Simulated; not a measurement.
# NbPS: the cost of one run

Program: an electronic-structure code. Level of theory: DFT PBE, scalar-relativistic, plane waves, PAW, unless a step names another level. These are calculated values, not measurements.

9 further runs of the same task are left out: 1 that didn't finish, 8 set aside as unsound or not needed. Runs told in other sessions of the task aren't counted.

**1. What the formula suggests**

Pauling electronegativities: Nb 1.60, P 2.19, S 2.58 (spread 0.98). The formula balances with common oxidation states: Nb +5, S -2, P -3. Tabulated atomic sizes suggest about 19 Å³/atom. 42 candidates were drawn, by swapping species into database cells of other compounds, at random by space group and Wyckoff sites, or by hand, as the table says:

| name | made from | space group no. | Wyckoff sites | atoms (primitive cell) | V (Å³/atom) |
| --- | --- | --- | --- | --- | --- |
| c01 | random | 166 | Nb 6c; P 6c; S 3a, 3b | 6 | 19.7 |
| c02 | built by hand: NbPS (Immm) | 71 | Nb 4j; P 4g; S 4i | 6 | 17.1 |
| c03 | database cell of ZrSeS | 156 | Nb 1a; P 1b; S 1c | 3 | 22.0 |
| c04 | database cell of ErMnFe | 74 | Nb 4b; P 4e; S 4c | 6 | 19.3 |
| c05 | built by hand: ZrSiS (PbFCl) | 129 | Nb 2c; P 2a; S 2c | 6 | 17.1 |
| c06 | elements ordered on the sites of the FeBr2, P/S on Br | 156 | Nb 1a; P 1b; S 1c | 3 | 19.9 |
| c07 | elements ordered on the sites of the TmTe2, P/S on Te | 129 | Nb 2c; P 2c; S 2a | 6 | 19.9 |
| c08 | database cell of TiTeS | 156 | Nb 1b; P 1a; S 1c | 3 | 20.2 |
| c09 | database cell of SiPAu | 160 | Nb 3a; P 3a; S 3a | 3 | 21.9 |
| c10 | random | 99 | Nb 1b; P 1b; S 1b | 3 | 23.0 |
| c11 | random | 187 | Nb 1a; P 1e; S 1d | 3 | 19.5 |
| c12 | random | 5 | Nb 2a; P 2a; S 2a | 3 | 21.8 |
| c13 | database cell of HoCuGe | 187 | Nb 1a; P 1d; S 1f | 3 | 19.8 |
| c14 | database cell of CrCoGe | 194 | Nb 2a; P 2d; S 2c | 6 | 18.0 |
| c15 | database cell of BaGaSn | 164 | Nb 2d; P 2d; S 2c | 6 | 23.8 |
| c16 | elements ordered on the sites of the CuSe2, P/S on Se | 10 | Nb 1a, 1h; P 2m; S 2n | 6 | 19.9 |
| c17 | random | 99 | Nb 2c; P 2c; S 1b, 1a | 6 | 23.2 |
| c18 | elements ordered on the sites of the VAs2, P/S on As | 12 | Nb 4i; P 4i; S 4i | 6 | 19.9 |
| c19 | random | 183 | Nb 1a; P 1a; S 1a | 3 | 21.1 |
| c20 | random | 119 | Nb 2b; P 2a; S 2d | 3 | 19.9 |
| c21 | database cell of ScGeAu | 186 | Nb 2a; P 2b; S 2b | 6 | 19.0 |
| c22 | elements ordered on the sites of the TaSe2, P/S on Se | 160 | Nb 3a; P 3a; S 3a | 3 | 19.9 |
| c23 | database cell of HoGaAg | 12 | Nb 4i; P 4i; S 4i | 6 | 19.4 |
| c24 | built by hand: ordered NbAs2 (OsGe2) | 12 | Nb 4i; P 4i; S 4i | 6 | 17.2 |
| c25 | built by hand: Janus 1T-CdI2 | 156 | Nb 1a; P 1b; S 1c | 3 | 19.1 |
| c26 | database cell of YZrSb | 139 | Nb 4e; P 4c; S 4e | 6 | 21.5 |
| c27 | elements ordered on the sites of the FeAs2, P/S on As | 31 | Nb 2a; P 2a; S 2a | 6 | 19.9 |
| c28 | database cell of CePPd | 194 | Nb 2a; P 2c; S 2d | 6 | 18.7 |
| c29 | random | 186 | Nb 2a; P 2a; S 2b | 6 | 20.8 |
| c30 | random | 2 | Nb 1d; P 1a; S 1h | 3 | 22.3 |
| c31 | random | 119 | Nb 2b; P 2c; S 2d | 3 | 22.2 |
| c32 | database cell of WSeS | 156 | Nb 1b, 1b; P 1a, 1b; S 1a, 1a | 6 | 26.6 |
| c33 | random | 65 | Nb 2b; P 2c; S 2a | 3 | 24.7 |
| c34 | random | 123 | Nb 1c; P 1b; S 1a | 3 | 19.6 |
| c35 | database cell of DyCoC | 123 | Nb 1a; P 1d; S 1c | 3 | 18.4 |
| c36 | random | 123 | Nb 2h; P 2e; S 2g | 6 | 22.7 |
| c37 | database cell of TiTeAs | 71 | Nb 4i; P 4j; S 4g | 6 | 16.5 |
| c38 | random | 47 | Nb 1c; P 1h; S 1a | 3 | 20.4 |
| c39 | built by hand: ordered ZrAs2 (PbCl2) | 62 | Nb 4c; P 4c; S 4c | 12 | 17.1 |
| c40 | elements ordered on the sites of the GeS2, P/S on S | 115 | Nb 1d, 1b; P 2g; S 2g | 6 | 19.9 |
| c41 | random | 131 | Nb 2e; P 2c; S 2d | 6 | 22.2 |
| c42 | database cell of KAgSe | 129 | Nb 2c; P 2a; S 2c | 6 | 18.4 |

**2. Screening run of c02**

input.yaml

```yaml
crystal:
  lattice:
    - [-1.75121388, 2.41546742, 6.06382967]
    - [1.75121388, -2.41546742, 6.06382967]
    - [1.75121388, 2.41546742, -6.06382967]
  atoms:
    - { symbol: Nb, position: [0.125, 0.625, 0.5] }
    - { symbol: Nb, position: [0.875, 0.375, 0.5] }
    - { symbol: P, position: [0.765, 0.0, 0.765] }
    - { symbol: P, position: [0.235, 0.0, 0.235] }
    - { symbol: S, position: [0.278, 0.278, 0.0] }
    - { symbol: S, position: [0.722, 0.722, 0.0] }
basis:
  ecutwfc: 420
kpoints:
  mp_grid: { grid: [4, 4, 4] }
hamiltonian:
  xc: pbe
scf:
  occupations: { method: gaussian, width: 0.15 }
  lower_state_search: "off"
output:
  forces: true
  stress: true
  eigenvalues: true
relax:
  adjacent_minimum: "off"
  f_tol: 0.08
  max_steps: 16
  cell: { stress_tol: 0.8 }
```

On the command line:

```
$ dft run input.yaml --threads 1 --pin off --max-ram 2560MiB --backend cpu --events-out ev --progress --plain --runs-dir out
```

What time and memory should one allow on 1 thread of Intel Xeon Platinum 8259CL at 2.50GHz (Skylake/Cascade Lake), shared host?

About 46 s, with a peak of 0.45 GiB.
